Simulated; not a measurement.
# Structure optimisation: caesium, omega (AlB2-type)

The calculation used DFT, LDA (PW92), plane waves (420 eV) with PAW, scalar-relativistic. (PAW data from PBE, frozen cores regenerated.)

k-point mesh 5×5×6, Fermi-Dirac smearing 0.1 eV, no spin polarisation. Cell and atoms relax.

Starting structure:

```yaml
crystal:
  lattice:
    - [8.5460026433, 0.0, 0.0]
    - [-4.2730013217, 7.4010553899, 0.0]
    - [0.0, 0.0, 5.2386996204]
  atoms:
    - { symbol: Cs, position: [0.0, 0.0, 0.0] }
    - { symbol: Cs, position: [0.3333333333, 0.6666666667, 0.5] }
    - { symbol: Cs, position: [0.6666666667, 0.3333333333, 0.5] }
hamiltonian:
  xc: lda
  pseudopotentials:
    kind: paw
    paw:
      Cs: "pseudopotentials/Cs.paw"
basis:
  ecutwfc: 420
  fft_grid_basis: typed
kpoints:
  mp_grid: { grid: [5, 5, 6], shift: [0, 0, 0] }
magnetization:
  spin_polarized: false
scf:
  occupations: { method: fermi_dirac, width: 0.1 }
relax:
  max_steps: 60
  f_tol: 0.01
  cell: {}
```

Question: What cell does the relaxation end in?

Answer: P6/mmm with a = 8.224 Å, c = 4.921 Å (c/a = 0.598); 96.09 Å³ per atom against 110.45 at the start (-13.0 %).

Question: How much energy does the relaxation gain?

Answer: 12.9 meV per atom.

Cost: the run behind this (3 atoms in its input) took 12 s on 2 threads of Intel Xeon Platinum 8559C (Emerald Rapids). Command: `dft run input.yaml --threads 2 --pin off --max-ram 5120MiB --backend cpu --events-out ev --progress --plain --runs-dir out`. The host was shared, and the program was a development build.
